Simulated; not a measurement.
# One structure type (F-43m), one member withheld

Level of theory: DFT, PBE, all-electron LAPW, scalar-relativistic.

All cells have space group F-43m and are held fixed (conventional cell and sites). Prototypes and MP cells are computed structures that needn't be known or stable phases of these compounds. Gaps are the smallest over the k mesh and a high-symmetry path; Bader charges come from PAW runs of the same cells. Open d or f shells run without spin or U come out metallic where the real compound may not be. Semilocal functionals give too small gaps and can close them; gaps under 0.4 eV may also close off the mesh. Rows with a moment start ferromagnetic; other orders may lie lower, and can open a gap.

Spin–orbit coupling is left out, though it moves levels of the heavy atoms by tenths of an eV or more.

Where the f shell is localised, expect the real compound to differ from this run without U.

GdN: a = 5.34 Å, b = 5.34 Å, c = 5.34 Å; Gd 4a (0.000 0.000 0.000), N 4d (0.250 0.250 0.750); 12×12×12 mesh, smearing 0.03 eV, zincblende type, relaxed by us
BN: a = 3.62 Å, b = 3.62 Å, c = 3.62 Å; B 4a (0.000 0.000 0.000), N 4d (0.250 0.250 0.750); 16×16×16 mesh, smearing 0.03 eV, zincblende type, relaxed by us
FeN: a = 4.22 Å, b = 4.22 Å, c = 4.22 Å; Fe 4a (0.000 0.000 0.000), N 4d (0.250 0.250 0.750); 13×13×13 mesh, smearing 0.05 eV, zincblende type, relaxed by us
YN: a = 5.28 Å, b = 5.28 Å, c = 5.28 Å; Y 4a (0.000 0.000 0.000), N 4d (0.250 0.250 0.750); 12×12×12 mesh, smearing 0.08 eV, zincblende type, relaxed by us
RuN: a = 4.55 Å, b = 4.55 Å, c = 4.55 Å; Ru 4a (0.000 0.000 0.000), N 4d (0.250 0.250 0.750); 14×14×14 mesh, smearing 0.08 eV, zincblende type, relaxed by us
LaN: a = 5.61 Å, b = 5.61 Å, c = 5.61 Å; La 4a (0.000 0.000 0.000), N 4d (0.250 0.250 0.750); 11×11×11 mesh, smearing 0.05 eV, zincblende type, relaxed by us

```csv
compound,P (GPa),gap (eV),cell moment (μB),Bader charges (e)
GdN,0.0,1.18,7.0,"Gd +1.73, N -1.73"
BN,0.0,4.46,unpolarised run,"B +2.16, N -2.16"
FeN,-0.1,none,0.0,"Fe +1.10, N -1.10"
YN,0.0,2.06,unpolarised run,"Y +1.87, N -1.87"
RuN,0.0,none,unpolarised run,"Ru +0.98, N -0.98"
```

(1) Predict the row of LaN (its pressure aside) (no spin polarisation).

Results:

(1) Gap (eV): 1.17, Bader charges (e): La +1.70, N -1.70.

Run times: 12 timed runs behind this (inputs of 2 atoms) needed 16 s to 2.3 min of wall time each (median 29 s), on one thread of Arm Neoverse V1 (where recorded). Launch command of the longest: `dft run input.yaml --threads 1 --pin off --max-ram 3072MiB --backend cpu --events-out ev --progress --plain --runs-dir out`. Some hosts were shared, and the program was a development build.
